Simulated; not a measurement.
All numbers below come from DFT PBE, scalar-relativistic, plane waves, PAW. All cells share a 420 eV cutoff and Γ-centred k meshes spaced at most about 0.3 Å⁻¹ (2π included). No spin polarisation.

All energies are static (0 K, no zero-point motion).

Two relaxed structures of HfBrF3:

1.

```xyz
5
Lattice="4.2209 0.0000 0.0000 0.0000 4.2209 0.0000 0.0000 0.0000 4.2209" Properties=species:S:1:pos:R:3 pbc="T T T"
Hf    0.0000    0.0000    0.0000
Br    2.1105    2.1105    2.1105
F     0.0000    0.0000    2.1105
F     0.0000    2.1105    0.0000
F     2.1105    0.0000    0.0000
```

2.

```xyz
5
Lattice="2.8772 -3.0978 0.0000 2.8772 3.0978 0.0000 0.0000 0.0000 4.2162" Properties=species:S:1:pos:R:3 pbc="T T T"
Hf    0.0000    0.0000    0.0000
Br    2.8772    0.0000    2.1081
F     0.0000    0.0000    2.1081
F     1.4386    1.5489    0.0000
F     1.4386   -1.5489    0.0000
```

**Question.** Which form is favoured at zero pressure, and by what margin per atom?

**Answer.** They are level within the accuracy (under 1 meV/atom apart). Cell 1 has the cubic perovskite type, space group Pm-3m (No. 221), 15.0 Å³/atom and a gap of 0.71 eV on its mesh; cell 2 has space group Cmmm (No. 65), 15.0 Å³/atom and a gap of 0.68 eV. Counting Br or F atoms around Hf (for each partner element, those within 1.25 times its shortest distance or 1.15 times the sum of covalent radii, where it is the nearest in units of that sum or under 1.3; a plus sign parts groups by distance over the sum of covalent radii), cell 1 and cell 2 both have Hf 6+8. Both come from invented guesses. The lowest form computed isn't among them: it has space group R3m (No. 160), 14.7 Å³/atom and lies 178 meV/atom below the best shown.

These runs have no spin–orbit coupling, which can matter for Hf. Kohn–Sham gaps at this level usually fall short of measured ones. Cells relaxed within their symmetry can be saddle points. Some types were kept out of the candidates beforehand, so the set may lack a known form.
